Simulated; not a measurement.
A plane-wave DFT run (scalar-relativistic PAW potentials unless the input names others): input and command.

```yaml
crystal:
  lattice:
    - [7.1817204009, 0.0, 0.0]
    - [0.0, 7.1817204009, 0.0]
    - [0.0, 0.0, 7.1817204009]
  atoms:
    - { symbol: K, position: [0.2499912512, 0.2499912512, 0.2499912512] }
    - { symbol: K, position: [0.2500087488, 0.7500087488, 0.7499912512] }
    - { symbol: K, position: [0.7499912512, 0.2500087488, 0.7500087488] }
    - { symbol: K, position: [0.7500087488, 0.7499912512, 0.2500087488] }
    - { symbol: I, position: [0.7493040811, 0.7493040811, 0.7493040811] }
    - { symbol: I, position: [0.7506959189, 0.2506959189, 0.2493040811] }
    - { symbol: I, position: [0.2493040811, 0.7506959189, 0.2506959189] }
    - { symbol: I, position: [0.2506959189, 0.2493040811, 0.7506959189] }
basis:
  ecutwfc: 420
kpoints:
  mp_grid: { grid: [4, 4, 4] }
hamiltonian:
  xc: pbe
scf:
  occupations: { method: gaussian, width: 0.02 }
  max_iter: 80
output:
  forces: true
  eigenvalues: true
  stress: true
magnetization:
  spin_polarized: "yes please"
```

```bash
dft run input.yaml --threads 1 --pin off --max-ram 2560MiB --backend cpu --events-out ev --progress --plain --runs-dir out
```

**Question.** What will the program do with this input?

**Answer.** The program refuses it, because of a value of the wrong type (magnetization.spin_polarized: not typed → "yes please"). Without that key it is accepted.

Abridged log:
```
Error: YAML parse error: error: line 29 column 19: invalid boolean (strict mode expects true/false)
  --> <input>:29:19
   |
27 |   stress: true
28 | magnetization:
29 |   spin_polarized: "yes please"
   |                   ^ invalid boolean (strict mode expects true/false)
```